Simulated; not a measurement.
# Structure relaxation of Ge

The calculation used DFT PBE, scalar-relativistic, plane waves, PAW. Cutoff 420 eV, Γ-centred k mesh, Gaussian smearing, no spin polarisation in the final step.

Ge was placed on the alpha-mercury structure type (R-3m, No. 166), at a guessed volume.

```xyz
1
Lattice="1.7000 0.9815 2.1953 -1.7000 0.9815 2.1953 0.0000 -1.9630 2.1953" Properties=species:S:1:pos:R:3 pbc="T T T"
Ge    0.0000    0.0000    0.0000
```

Cell and atoms relax at zero pressure; the relaxation can't lower the symmetry of the start. After a coarse first stage the cell is made exact in the group found at 0.06 Å.

Energies count from the standard state of Ge at the same level.

**Question.** Which crystal results?

**Answer.** It ends in Fm-3m (No. 225). The result has the fcc structure. Conventional cell: a = 4.279 Å. Ge is coordinated by 12 Ge at 3.03 Å.

Space group Fm-3m (No. 225). a = 4.279 Å, b = 4.279 Å, c = 4.279 Å, α = 90.00°, β = 90.00°, γ = 90.00°
```tsv
atom	site	symmetry	x	y	z
Ge	4a	m-3m	0.0000	0.0000	0.0000
```

**Question.** What are its volume, energy, density and gap?

**Answer.** The volume per atom is 19.59 Å³, the density is 6.16 g/cm³ and the energy over the standard structure is 0.33 eV/atom. The gap on the 21×21×21 mesh is 0 eV (a metal).

The final run used a 21×21×21 mesh on its 1-atom cell and 0.10 eV smearing. For metals, differences of a few meV/atom aren't resolved. A structure relaxed within its symmetry needn't be a true minimum. The steps took of the order of 2.6 core-minutes in all.